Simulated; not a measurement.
A sheet of MgCl2 under strain

A free-standing layer, 3 atoms in a cell of 3.516 × 3.516 Å at 120° (1H type), 3.08 Å between its outer nuclei, built from a prototype, its stability not tested in these runs. The program: PBE+D3(BJ), PAW, 420 eV, 9×9×1 mesh. It is strained by x per cent equally along both axes, atoms relaxed; y is the tensile stress along x per length. The small cell can't ripple, as a free sheet would under compression.

| x (%) | y (N/m) |
| --- | --- |
| -4.0 | -3.35 |
| -2.0 | -1.53 |
| 0.0 | -0.01 |
| 2.0 | 1.26 |
| 4.0 | ? |
| 7.0 | 3.58 |

**Question.** Fit y = c1 x + c2 x² to the other rows, give the stiffness, and predict the missing row.

**Answer.** Least squares on the rows shown. y = 0.7153 x − 0.02932 x². The stiffness C11 + C12 is 100 c1 = 72 N/m, and the parabola would peak at x = 12 %, far outside the rows, so that is no strength. At x = 4.0 the fit asked for gives 2.39 N/m. The run gave 2.33 N/m, so the fit is 0.06 N/m too high, a small miss on the scale of the series.

Wall-clock times with 3 atoms in the input, where recorded: PBE+D3(BJ) cell relaxation, 19 s; PBE+D3(BJ) relaxation (5 runs), 23 to 42 s each. They ran on one thread (processor not recorded). The times give a sense of scale, and aren't a controlled comparison. The program was a development build.
